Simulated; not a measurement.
BaO built on the NiAs prototype, relaxed with r2SCAN: 7 runs in a PAW code, each a construction of maximally localised Wannier functions. It is hexagonal, P6_3/mmc (No. 194); a = 3.811 Å, c = 6.727 Å in the conventional setting, 21.15 Å³ an atom. Around Ba lie 6 O at 2.77 Å; around O lie 6 Ba at 2.77 Å. Simulation only: spin-unpolarised, and no claim that this is the phase found in nature.

```
CELL_PARAMETERS angstrom
3.81109 0.00000 0.00000
-1.90554 3.30050 0.00000
0.00000 0.00000 6.72726
ATOMIC_POSITIONS crystal
Ba 0.00000 0.00000 0.00000
Ba 0.00000 0.00000 0.50000
O 0.33333 0.66667 0.25000
O 0.66667 0.33333 0.75000
```

Windows count from the top of the filled bands; a dash means that no such window was set (without an outer window there is no disentanglement).

```csv
functional,SCF mesh,trial orbitals,functions,mesh,window (eV),frozen (eV),Ω total (Å²),Ω invariant (Å²),largest spread (Å²),least projectability,"interpolation miss of the model's filled bands (eV, to the nearest computed level)"
PBE,6×6×4,"O s, O p",8,6×6×4,–,–,11.86,11.26,1.54,0.70,0.004
PBE,6×6×4,"O s, O p",8,6×6×2,–,–,11.53,10.92,1.49,0.70,0.022
PBE,6×6×4,"O s, O p",8,12×12×4,–,–,12.19,11.62,1.59,0.70,0.001
PBE,6×6×4,O p,6,6×6×4,–,–,10.10,10.06,1.71,0.85,0.005
r2SCAN,6×6×4,"O s, O p",8,6×6×4,–,–,11.17,10.55,1.45,0.74,0.003
r2SCAN,6×6×4,O p,6,6×6×4,–,–,9.69,9.66,1.63,0.86,0.005
HSE06,6×6×4,"O s, O p",8,6×6×4,–,–,11.02,10.41,1.45,0.75,–
```

For O s, O p with PBE the spread goes 11.53 Å² (6×6×2), 11.86 Å² (6×6×4), 12.19 Å² (12×12×4): finite differences on a coarse mesh understate it.

The runs are scalar-relativistic, without spin-orbit coupling.

Run times: 7 timed runs behind this (inputs of 4 atoms) took 4.3 s to 6.8 min of wall time each (median 9.1 s), on 4 threads of Arm Neoverse N1. Launch command: `dft run input.yaml --threads 4 --pin off --max-ram 3686MiB --backend cpu --events-out ev --progress --plain --runs-dir out`. The hosts were shared, and the program was a development build.
